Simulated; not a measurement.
# GeS: a single-point run

Aim: a sound single-point run of GeS. The structure is shown as the input types it. The cell is built on a prototype (rocksalt) and needn't be the phase found in nature.

Method: density functional or hybrid calculation with the settings of its input, plane waves (as first typed).

2 further runs of the same task are left out: 2 that didn't finish.

### Step 1. The system as given

Symmetry: Fm-3m, No. 225, cubic system. Conventional cell: a = 5.393 Å, b = 5.393 Å, c = 5.393 Å, α = 90.00°, β = 90.00°, γ = 90.00°. Ge (site symmetry m-3m) has 6 S at 2.70 Å as nearest neighbours. S (site symmetry m-3m) is surrounded by 6 Ge at 2.70 Å.

Coordinates:

```cif
data_structure
_symmetry_space_group_name_H-M 'Fm-3m'
_symmetry_Int_Tables_number 225
_cell_length_a 5.3934
_cell_length_b 5.3934
_cell_length_c 5.3934
_cell_angle_alpha 90.000
_cell_angle_beta 90.000
_cell_angle_gamma 90.000
_cell_volume 156.89
loop_
_atom_site_label
_atom_site_type_symbol
_atom_site_symmetry_multiplicity
_atom_site_Wyckoff_symbol
_atom_site_fract_x
_atom_site_fract_y
_atom_site_fract_z
_atom_site_occupancy
Ge1 Ge 4 a 0.00000 0.00000 0.00000 1
S1 S 4 b 0.50000 0.00000 0.00000 1
```

### Step 2. The calculation

input.yaml

```yaml
crystal:
  lattice:
    - [0.0, 2.6967186097, 2.6967186097]
    - [2.6967186097, 0.0, 2.6967186097]
    - [2.6967186097, 2.6967186097, 0.0]
  atoms:
    - { symbol: Ge, position: [0.0, 0.0, 0.0] }
    - { symbol: S, position: [0.5, 0.5, 0.5] }
kpoints:
  mp_grid: { grid: [4, 4, 4] }
hamiltonian:
  xc: hse06
scf:
  occupations: { method: fixed }
  n_extra_bands: 4
  max_iter: 66
output:
  forces: true
  stress: true
  eigenvalues: true
basis:
  ecutwfc: 80
```

Command:

```bash
> dft run input.yaml --threads 4 --pin off --max-ram 3686MiB --backend cpu --events-out ev --progress --plain --runs-dir out
```

Q: Will this input give a usable result? If not, why, and what should change?

The run converged and reported no error, with warnings (cutoff below recommended, metallic iterate, stress exchange threshold loose). It gives a pressure of -271 GPa, which is large.

Look at the input: basis.ecutwfc is 80. With so few plane waves the basis is incomplete by a wide margin. The potentials' recommended cutoff is 420 eV.

Run again and compare: delete basis.ecutwfc (the default then holds).

Of two timed runs behind this (inputs of 2 atoms), the shorter took 9.5 s of wall time and the longer 24 s, on 4 threads (processor not recorded). For example: HSE06 single point, 24 s. The program was a development build.
